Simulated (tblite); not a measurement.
Ga₂BiSb: GFN2-xTB, run from Python

These are simulated results from tblite 0.8.0, not measurements. The cell was built from a prototype and was relaxed with r2SCAN in plane waves (unnamed code). It may be hypothetical. All runs are without spin polarisation.

It is trigonal, R3m (No. 160); conventional cell a = 4.416 Å, c = 21.608 Å, 30.41 Å³ an atom. Around Sb lie 4 Ga at 2.66–2.69 Å; around Bi lie 4 Ga at 2.72–2.74 Å; around Ga lie 3 Sb at 2.69 Å and 1 Bi at 2.74 Å; around Ga lie 1 Sb at 2.66 Å and 3 Bi at 2.72 Å.

tblite solves periodic systems at the zone centre alone, so the script builds a cluster of 3×3×1 conventional cells (108 atoms), which folds in a coarse mesh of k points.

Input script:

```python
import json
from ase import Atoms
from ase.build import make_supercell
from ase.units import Bohr, GPa, Hartree
from tblite.interface import Calculator

atoms = Atoms(['Sb', 'Bi', 'Ga', 'Ga'],
              cell=[[2.20811857, 1.27485785, 7.20280099], [-2.20811857, 1.27485785, 7.20280099], [0.0, -2.5497157, 7.20280099]],
              scaled_positions=[[-0.000144893, -0.000144893, -0.000144893], [0.500080849, 0.500080849, 0.500080849], [0.627072653, 0.627072653, 0.627072653], [0.122991391, 0.122991391, 0.122991391]],
              pbc=True)
cluster = make_supercell(atoms, [[0, 3, -3], [3, -3, 0], [-1, -1, -1]])
calc = Calculator('GFN2-xTB', cluster.numbers, cluster.positions / Bohr, lattice=cluster.cell[:] / Bohr, periodic=cluster.pbc)
calc.set('temperature', 0.02 / Hartree)
calc.set('max-iter', 150)
res = calc.singlepoint()
levels = res.get('orbital-energies') * Hartree
nv = round(res.get('orbital-occupations').sum() / 2)
cells = len(cluster) // len(atoms)
out = {'energy_per_cell': res.get('energy') * Hartree / cells, 'homo': levels[nv - 1], 'lumo': levels[nv],
       'stress': (-res.get('virial') * Hartree / cluster.get_volume() / GPa).tolist(), 'charges': res.get('charges')[:len(atoms)].tolist(), 'electrons': 2 * nv / cells}
json.dump(out, open('results.json', 'w'))
for key, value in out.items():
    print(key, value)
```

Command: `python run.py`. It took 47 s on 1 thread of Arm Neoverse V1, with other jobs on the host, peak memory 0.19 GiB.

The log:

```
------------------------------------------------------------
  cycle        total energy    energy error   density error
------------------------------------------------------------
      1     -188.0879055256  -1.8861093E+02   2.1382905E-01
      2     -185.4056216238   2.6822839E+00   3.6936375E-01
      3     -190.4539221552  -5.0483005E+00   1.1975886E-01
      4     -190.5277954143  -7.3873259E-02   1.1713486E-01
      5     -190.5026730434   2.5122371E-02   1.2432008E-01
      6     -189.3589580734   1.1437150E+00   1.8592597E-01
      7     -189.4742267873  -1.1526871E-01   1.7681453E-01
      8     -189.4761528488  -1.9260615E-03   1.7666888E-01
      9     -189.5686378035  -9.2484955E-02   1.7054221E-01
     10     -189.5086766730   5.9961131E-02   1.7381584E-01
     11     -189.6597028263  -1.5102615E-01   1.6354648E-01
     12     -189.6506201111   9.0827152E-03   1.6095064E-01
     13     -189.5138947481   1.3672536E-01   1.8985113E-01
     14     -188.1774820178   1.3364127E+00   2.0349912E-01
     15     -187.8529711349   3.2451088E-01   2.0725286E-01
     16     -140.1564241123   4.7696547E+01   6.3270803E-01
     17     -91.49467152894   4.8661753E+01   6.5466870E-01
     18     -171.1019731309  -7.9607302E+01   3.7988390E-01
     19     -185.5614239094  -1.4459451E+01   3.1882856E-01
     20     -161.3962625312   2.4165161E+01   4.0830680E-01
     21     -105.7706025641   5.5625660E+01   4.5458886E-01
     22     -187.0540306205  -8.1283428E+01   2.2512908E-01
     23     -186.3149501700   7.3908045E-01   2.0499395E-01
     24     -185.4982245793   8.1672559E-01   1.9365656E-01
     25     -187.9599642597  -2.4617397E+00   1.8404491E-01
     26     -188.3218262558  -3.6186200E-01   1.7675600E-01
     27     -188.1979976093   1.2382865E-01   1.7909499E-01
     28     -188.2199083685  -2.1910759E-02   1.7909152E-01
     29     -188.7466347333  -5.2672636E-01   1.8065605E-01
     30     -188.6690521191   7.7582614E-02   1.8102143E-01
     31     -188.2941687824   3.7488334E-01   1.7678755E-01
     32     -187.2322663892   1.0619024E+00   1.7543397E-01
     33     -186.8185365821   4.1372981E-01   1.7554764E-01
     34     -187.9302703667  -1.1117338E+00   1.7213044E-01
     35     -187.7848038921   1.4546647E-01   1.7080915E-01
     36     -187.5102557695   2.7454812E-01   1.6934197E-01
     37     -187.5559189752  -4.5663206E-02   1.6921565E-01
     38     -186.4776028224   1.0783162E+00   1.7452694E-01
     39     -186.8143225615  -3.3671974E-01   1.7300053E-01
     40     -187.4897700100  -6.7544745E-01   1.6703867E-01
     41     -187.6350903775  -1.4532037E-01   1.6585569E-01
     42     -187.6241049193   1.0985458E-02   1.6591024E-01
     43     -186.5508322122   1.0732727E+00   1.7534247E-01
     44     -186.0202448589   5.3058735E-01   1.7764794E-01
     45     -185.9308120318   8.9432827E-02   1.7837283E-01
     46     -185.6909275007   2.3988453E-01   1.8032868E-01
     47     -185.7059055840  -1.4978083E-02   1.8048654E-01
     48     -185.6432230603   6.2682524E-02   1.8051241E-01
     49     -186.0022770323  -3.5905397E-01   1.8121161E-01
     50     -185.9229818972   7.9295135E-02   1.8432132E-01
[... 5 lines left out ...]
     56     -186.1549296761  -1.2056681E-01   1.7714676E-01
     57     -185.8441041484   3.1082553E-01   1.6627126E-01
     58     -186.0270601266  -1.8295598E-01   1.6688348E-01
     59     -186.0255173815   1.5427451E-03   1.6687395E-01
     60     -185.7500381621   2.7547922E-01   1.6726194E-01
     61     -185.6888552022   6.1182960E-02   1.6729196E-01
     62     -185.7455745142  -5.6719312E-02   1.6672504E-01
     63     -185.6802758993   6.5298615E-02   1.6749149E-01
     64     -185.6846252244  -4.3493250E-03   1.6748301E-01
     65     -185.6862613056  -1.6360813E-03   1.6733201E-01
     66     -185.8419825450  -1.5572124E-01   1.6515084E-01
     67     -185.8762348271  -3.4252282E-02   1.6155577E-01
     68     -185.9216380773  -4.5403250E-02   1.5793227E-01
     69     -185.9445706060  -2.2932529E-02   1.5794088E-01
     70     -185.8705789131   7.3991693E-02   1.5605869E-01
     71     -185.8468867452   2.3692168E-02   1.5468788E-01
     72     -185.9388740999  -9.1987355E-02   1.5413577E-01
     73     -186.1151994535  -1.7632535E-01   1.5258612E-01
     74     -186.1621112466  -4.6911793E-02   1.5169350E-01
     75     -186.0438362330   1.1827501E-01   1.5257378E-01
     76     -185.9262986452   1.1753759E-01   1.5091574E-01
     77     -186.0482954517  -1.2199681E-01   1.4979265E-01
     78     -186.0703291843  -2.2033733E-02   1.4966272E-01
     79     -186.0337066494   3.6622535E-02   1.5013295E-01
     80     -186.1073397497  -7.3633100E-02   1.5032322E-01
     81     -186.1622077308  -5.4867981E-02   1.5005544E-01
     82     -186.1798838263  -1.7676096E-02   1.4968559E-01
     83     -186.1816330786  -1.7492523E-03   1.4962597E-01
     84     -186.1814998460   1.3323263E-04   1.4962340E-01
     85     -186.2412537315  -5.9753885E-02   1.4799253E-01
     86     -186.2372545274   3.9992040E-03   1.4752526E-01
     87     -186.2376640229  -4.0949549E-04   1.4743655E-01
     88     -186.2028473408   3.4816682E-02   1.4791848E-01
     89     -186.0128907924   1.8995655E-01   1.4979380E-01
     90     -185.9156617551   9.7229037E-02   1.5014808E-01
     91     -185.8992877358   1.6374019E-02   1.4970227E-01
     92     -185.9502640674  -5.0976332E-02   1.4902804E-01
     93     -185.9374052128   1.2858855E-02   1.4916160E-01
     94     -185.7168556328   2.2054958E-01   1.5003678E-01
     95     -185.7288888051  -1.2033172E-02   1.4817894E-01
     96     -185.8399022610  -1.1101346E-01   1.4681303E-01
     97     -185.8101130846   2.9789176E-02   1.4711387E-01
     98     -185.7866724912   2.3440593E-02   1.4736638E-01
     99     -185.9055346499  -1.1886216E-01   1.4555315E-01
    100     -185.7835635113   1.2197114E-01   1.4217764E-01
    101     -185.7850741958  -1.5106845E-03   1.4213480E-01
    102     -185.6523972471   1.3267695E-01   1.4231172E-01
    103     -185.4159113226   2.3648592E-01   1.4398906E-01
    104     -185.4749592333  -5.9047911E-02   1.4336004E-01
    105     -185.4131389650   6.1820268E-02   1.4401718E-01
    106     -185.3473460244   6.5792941E-02   1.4486765E-01
    107     -185.3475458205  -1.9979605E-04   1.4524548E-01
    108     -185.4740607586  -1.2651494E-01   1.4403522E-01
    109     -185.5961654214  -1.2210466E-01   1.4249176E-01
    110     -185.4753138709   1.2085155E-01   1.4438781E-01
    111     -185.5020008040  -2.6686933E-02   1.4370927E-01
    112     -185.6056351653  -1.0363436E-01   1.4237283E-01
    113     -185.5286643558   7.6970810E-02   1.4315965E-01
    114     -185.4718930078   5.6771348E-02   1.4413976E-01
    115     -185.4786968955  -6.8038878E-03   1.4405726E-01
    116     -185.6750330283  -1.9633613E-01   1.4037858E-01
    117     -185.7414466329  -6.6413605E-02   1.3951416E-01
    118     -185.7211314390   2.0315194E-02   1.3975645E-01
    119     -185.7221835230  -1.0520840E-03   1.4072302E-01
    120     -185.7450744235  -2.2890901E-02   1.4184550E-01
    121     -185.7790425229  -3.3968099E-02   1.4178783E-01
    122     -185.8270395939  -4.7997071E-02   1.4130075E-01
    123     -185.7905046435   3.6534950E-02   1.4175461E-01
    124     -185.7791644985   1.1340145E-02   1.4260292E-01
    125     -185.9064604547  -1.2729596E-01   1.4268275E-01
    126     -186.1848696882  -2.7840923E-01   1.3888011E-01
    127     -186.2775138571  -9.2644169E-02   1.3732859E-01
    128     -186.2501254721   2.7388385E-02   1.3810050E-01
    129     -186.2196554465   3.0470026E-02   1.4077954E-01
    130     -186.2253051509  -5.6497044E-03   1.4015907E-01
    131     -186.2961826964  -7.0877545E-02   1.3803938E-01
    132     -186.3884691216  -9.2286425E-02   1.3659432E-01
    133     -186.2791260905   1.0934303E-01   1.3796828E-01
    134     -186.2118855500   6.7240541E-02   1.3850335E-01
    135     -186.2786175793  -6.6732029E-02   1.3717592E-01
    136     -186.5105326634  -2.3191508E-01   1.3375954E-01
    137     -186.6231453982  -1.1261273E-01   1.3262702E-01
    138     -186.5183988965   1.0474650E-01   1.3306672E-01
    139     -186.5878717377  -6.9472841E-02   1.3100192E-01
    140     -186.7079423222  -1.2007058E-01   1.2876755E-01
    141     -186.7492469011  -4.1304579E-02   1.2830934E-01
    142     -186.4922768342   2.5697007E-01   1.3074198E-01
    143     -186.3874093886   1.0486745E-01   1.3177875E-01
    144     -186.6823022506  -2.9489286E-01   1.2805261E-01
    145     -187.0914948626  -4.0919261E-01   1.2295147E-01
    146     -187.0827913671   8.7034954E-03   1.2303704E-01
    147     -186.9779465607   1.0484481E-01   1.2441611E-01
    148     -187.0927743850  -1.1482782E-01   1.2348619E-01
    149     -187.2899977305  -1.9722335E-01   1.2166458E-01
    150     -187.1676415632   1.2235617E-01   1.2291668E-01
------------------------------------------------------------

 total:                                  45.932 sec
tblite.exceptions.TBLiteRuntimeError: SCF not converged in 150 cycles
```

The self-consistent cycle didn't converge within its limit, so this run gives no property of the crystal.

xTB was fitted mostly to molecules, and a small cluster samples few k points, so gaps, pressures and kinks along a curve can be far from a solid's.

Spin-orbit coupling is left out, which matters wherever the heavy atoms make up the band edges.
